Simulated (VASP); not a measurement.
Y (an interface model), 8 atoms in the cell. The cell holds a interface, 8 atoms: a = 3.645 Å, b = 3.645 Å, c = 22.823 Å, α = 90.00°, β = 90.00°, γ = 120.00°. The cell was built by a generator and needn't be a form met in nature.

```yaml
Program: VASP 6.6.1
Task: single point
Functional: PBE
Potentials_or_basis: VASP PAW PBE potentials, release 64 (Y_sv)
Cutoff: 520 eV
k_mesh: 5 × 5 × 1
Occupations: methfessel-paxton, width 0.1 eV
Spin: no spin polarisation
Dipole_correction: no
Further_INCAR_settings: ALGO = Normal; EDIFF = 1e-06; NBANDS = 54
```

Potentials or basis: VASP PAW PBE potentials, release 64 (Y_sv).

The run is started by

```sh
$ cat potpaw_PBE.64/Y_sv/POTCAR > POTCAR
$ mpirun -np 2 vasp_std > vasp.out
```

Hardware: 2 MPI ranks on Intel(R) Xeon(R) 6975P-C (Granite Rapids), with other jobs on the host.

Question: Estimate the wall time of this run.

Answer: Run time: 49 s on 2 MPI ranks on Intel(R) Xeon(R) 6975P-C (Granite Rapids), on a shared host, peak memory 0.36 GiB a rank. Counts: scf iterations 18, k points 5.
